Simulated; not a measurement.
# KAuSe2O8: a short molecular-dynamics run

A trajectory of KAuSe2O8, a slab with 12 atoms that was not relaxed first: 60 steps of 1 fs at constant energy, with velocities drawn for 600 K.

Program: an electronic-structure code. Level of theory: DFT PBE, plane waves, PAW, scalar-relativistic, no spin polarisation. These are calculated values, not measurements.

## 1. The system as given

The cell holds 12 atoms (AuKO8Se2): a = 5.002 Å, b = 5.754 Å, c = 17.337 Å, α = 90.00°, β = 90.00°, γ = 114.72°.

Structure file:

```xyz
12
Lattice="5.0019 0.0000 0.0000 -2.4063 5.2264 0.0000 0.0000 0.0000 17.3372" Properties=species:S:1:pos:R:3 pbc="T T T"
K     1.4766    2.4499    0.6194
O     3.9109    0.9641    4.3396
O     1.4228    2.0472    3.3855
Au   -1.0105    4.1353    3.8242
O     0.2509    4.6365    2.4137
O     0.2388    3.6068    5.2828
O     2.7179    3.6600    5.2015
O     2.6842    4.6303    2.4759
Se    3.9365    0.4776    2.7712
Se    1.3611    2.6096    4.8939
O     3.9806    1.4697    1.6597
O     1.4122    1.5394    6.0987
```

## 2. The run

input.yaml reads:

```yaml
crystal:
  lattice:
    - [5.001902, 0.0, 0.0]
    - [-2.406321, 5.226444, 0.0]
    - [0.0, 0.0, 17.337175]
  atoms:
    - { symbol: K, position: [0.520703, 0.468746, 0.035728] }
    - { symbol: O, position: [0.870625, 0.184473, 0.250307] }
    - { symbol: O, position: [0.472884, 0.391699, 0.195273] }
    - { symbol: Au, position: [0.178621, 0.791225, 0.220579] }
    - { symbol: O, position: [0.476942, 0.887123, 0.139223] }
    - { symbol: O, position: [0.379739, 0.690103, 0.304708] }
    - { symbol: O, position: [0.88027, 0.700292, 0.300018] }
    - { symbol: O, position: [0.962848, 0.885935, 0.142808] }
    - { symbol: Se, position: [0.830962, 0.091375, 0.159843] }
    - { symbol: Se, position: [0.512335, 0.499314, 0.282278] }
    - { symbol: O, position: [0.931091, 0.2812, 0.095732] }
    - { symbol: O, position: [0.424018, 0.294533, 0.351771] }
kpoints:
  mp_grid: { grid: [3, 3, 1] }
magnetization:
  spin_polarized: false
scf:
  occupations: { method: gaussian, width: 0.1 }
hamiltonian:
  pseudopotentials: { kind: paw }
  xc: pbe
basis:
  ecutwfc: 420
md:
  timestep: 1.0
  n_steps: 60
  ensemble: nve
  temperature: 600.0
  initial_velocities: maxwell_boltzmann
  seed: 300206
```

Launch:

```bash
$ dft run input.yaml --threads 2 --pin off --max-ram 2560MiB --backend cpu --events-out ev --progress --plain --runs-dir out
```

**Question.** What will these runs give? Wanted: temperature, first and last step; temperature, second half; potential energy, second half; largest change of the total energy; mean square displacement, second half.

The runs gave:

```
                             quantity                                    value
                               length                         60 steps of 1 fs
     temperature, first and last step                            600 and 933 K
             temperature, second half          mean 1226 K, from 933 to 1571 K
        potential energy, second half              -75 meV/atom from the start
   largest change of the total energy                            0.90 meV/atom
mean square displacement, second half  K 0.131, O 0.087, Se 0.072, Au 0.003 Å²
```

**Reading.** The temperature starts at 600 K and averages 1226 K in the second half, where it ranges from 933 to 1571 K; the start was no minimum (force components up to 9.5 eV/Å), and the potential energy that it sheds (75 meV/atom) turns into motion. The total energy strays from its start by at most 0.90 meV/atom, 0.7 % of the mean kinetic energy, so a step of 1 fs is short enough over this time. The farthest move is 0.67 Å against a mean nearest distance of 1.6 Å: a large displacement, and the run is too short to tell whether atoms leave their places. 60 fs on 12 atoms is far too short and small for converged averages.

Cost: the run behind this (12 atoms in its input) took 4.1 min of wall time on 2 threads (processor not recorded). The program was a development build.
